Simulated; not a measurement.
The calculation used DFT PBE, scalar-relativistic, plane waves, PAW. All cells share a 420 eV cutoff and Γ-centred k meshes spaced at most about 0.3 Å⁻¹ (2π included). No spin polarisation.

Temperature and zero-point effects are left out.

Two relaxed structures of Zn2CdO3:

A.

```
Zn Cd O
1.0
    -1.68159    1.68159    7.25985
     1.68159   -1.68159    7.25985
     1.68159    1.68159   -7.25985
Zn Cd O
2 1 3
Direct
  0.82571 0.82571 0.00000
  0.17429 0.17429 0.00000
  0.50000 0.50000 0.00000
  0.40126 0.90126 0.50000
  0.09874 0.59874 0.50000
  0.75000 0.25000 0.50000
```

B.

```
Zn Cd O
1.0
     3.15400    0.00000    0.00000
    -1.57700    2.73145    0.00000
     0.00000    0.00000    7.81706
Zn Cd O
2 1 3
Direct
  0.33333 0.66667 0.34355
  0.66667 0.33333 0.65645
  0.00000 0.00000 0.00000
  0.33333 0.66667 0.80881
  0.66667 0.33333 0.19119
  0.00000 0.00000 0.50000
```

**Question.** Which form is favoured at zero pressure, and by what margin per atom?

**Answer.** A is lower, by 106 meV/atom. A has Zn and Cd ordered on zinc blende sites, space group I-4m2 (No. 119), 13.7 Å³/atom and a gap of 0.16 eV on its mesh; B has Zn and Cd ordered on rock salt sites, space group P-3m1 (No. 164), 11.2 Å³/atom and a gap of 0.13 eV. Counting O atoms around Cd and Zn (those within 1.25 times the shortest such distance or 1.15 times the sum of covalent radii, 1.27 where that leaves under three), A has Zn 4, Cd 4 and B has Zn 6, Cd 6. The lower one is the more open, so pressure narrows the difference. In A, Zn has 4 O at 2.01 Å; Cd has 4 O at 2.21 Å; around O on a site of symmetry 2mm lie 2 Zn at 2.01 Å and 2 Cd at 2.21 Å; 1 more site not described. In B, Zn is surrounded by 6 O at 2.18–2.19 Å; Cd is surrounded by 6 O at 2.36 Å; around O on a site of symmetry 3m lie 3 Zn at 2.18 Å and 3 Cd at 2.36 Å; 1 more site not described. Both come from invented guesses.

Kohn–Sham gaps at this level usually fall short of measured ones. Cells relaxed within their symmetry can be saddle points.
